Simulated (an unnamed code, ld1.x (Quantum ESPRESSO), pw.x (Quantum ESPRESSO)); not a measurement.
**C: does the ultrasoft potential hold in the solid?**

* Element: C
* Generator: ld1.x (Quantum ESPRESSO) 7.5
* Type: ultrasoft
* Functional: PBE
* Relativity: scalar-relativistic
* Frozen core: [He]
* Valence charge: 4
* Reference configuration: 2s2 2p2
* Partial waves: 2s (bound): rcut 0.80, rcutus 1.05 bohr; 2s channel at 1 Ry: rcut 0.80, rcutus 1.05 bohr; 2p (bound): rcut 1.45, rcutus 1.85 bohr; 2p channel at 1.15 Ry: rcut 1.45, rcutus 1.85 bohr; 3d channel at 0.45 Ry: rcut 1.40, rcutus 1.65 bohr; 3d channel at 2.6 Ry: rcut 1.40, rcutus 1.65 bohr
* Local potential: all-electron potential smoothed inside 1.45 bohr (lloc = -1)
* Core correction: Bessel-smoothed model core inside 0.50 bohr
* Augmentation charge: PSQ, inside the norm-conserving radii

Atomic tests: cutoffs needed: 25 Ry and 35 Ry (the cutoffs (Ry, on a coarse ladder) from which the occupation-weighted sum of valence levels, in a spherical-Bessel basis at the reference potential, stays within 10 and 1 mRy of its value at 400 Ry); ghost test: no extra level below or beside the all-electron valence levels (s, p, d, f tested) (spherical-Bessel basis up to 400 Ry, 20 bohr box); largest excitation error: +261 meV (all-electron minus pseudo) for 2s1 2p0, out of 7 test configurations.

Crystal test: fcc C in pw.x 7.5, no spin, 18³ k-points, Fermi–Dirac smearing 0.01 Ry, cutoffs 45/740 Ry. The reference is all-electron LAPW (unnamed code) with the same functional, mesh and smearing; V0 and B0 come from Birch–Murnaghan fits to the pressures at five volumes. Errors are pseudo minus all-electron; Δ is the rms difference of the E(V) curves that follow from these fits, minima aligned, over ±6 % about the mean V0. Mesh and smearing are coarse, so the numbers serve the comparison and aren't converged zero-temperature values; the lattice is a test structure that the element need not adopt.

```csv
V (Å³/atom),P all-electron (GPa),P pseudo (GPa)
7.083,5.44,4.02
7.270,1.19,-0.01
7.456,-2.58,-3.60
7.642,-5.94,-6.80
7.829,-8.92,-9.63
```

All-electron: a0 = 3.083 Å (V0 = 7.33 Å³/atom), B0 = 151.8 GPa.

Pseudopotential: mean pressure error (GPa): -1.04; a0 (Å): 3.075; a0 error (%): -0.26; B0 error (%): -2.3; Δ (meV/atom): 1.9.

Task: At the middle volume, how do free energy and pressure move when the wave cutoff is lowered (ecutrho held at 740 Ry)?

Result:

```
cutoff (Ry)  shift of F (meV/atom)  shift of P (GPa)
         20                 +231.9            -11.69
         27                  +60.5             -4.25
         36                   +4.6             -0.81
```

The run at the middle volume (195 k-points, 6 iterations) took about 7.4 s on one core of a shared host (Neoverse-V1, 32 threads, 247 GiB, load 19).
